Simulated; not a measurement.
A sheet of TiCl₂ under strain

A free-standing layer, 3 atoms in a cell of 3.239 × 3.239 Å at 120° (1H type), 3.17 Å between its outer nuclei, built from a prototype, its stability not tested in these runs. The program: PBE+D3(BJ), PAW, 420 eV, 12×12×1 mesh. It is strained by x per cent equally along both axes, atoms relaxed; y is the tensile stress along x per length. The small cell can't ripple, as a free sheet would under compression.

```
x (%) y (N/m)
 -4.0    -5.17
 -2.0        ?
  0.0     0.01
  2.0     1.96
  4.0     3.58
  7.0     5.50
```

**Question.** Fit y = c1 x + c2 x² to the other rows, give the stiffness, and predict the missing row.

**Answer.** Least squares on the rows shown. y = 1.100 x − 0.04582 x². The stiffness C11 + C12 is 100 c1 = 110 N/m, and the parabola would peak at x = 12 %, far outside the rows, so that is no strength. At x = -2.0 the fit asked for gives -2.38 N/m. The run gave -2.34 N/m, so the fit is 0.04 N/m too low, within the rms miss on the fitted rows (0.05 N/m).

Wall-clock times with 3 atoms in the input, where recorded: PBE+D3(BJ) relaxation (5 runs), 15 to 23 s each on 2 threads of Arm Neoverse V2; PBE+D3(BJ) cell relaxation, 29 s on 2 threads of Intel Xeon 6975P-C (Granite Rapids). This isn't a like-for-like benchmark. The hosts were shared, and the program was a development build.
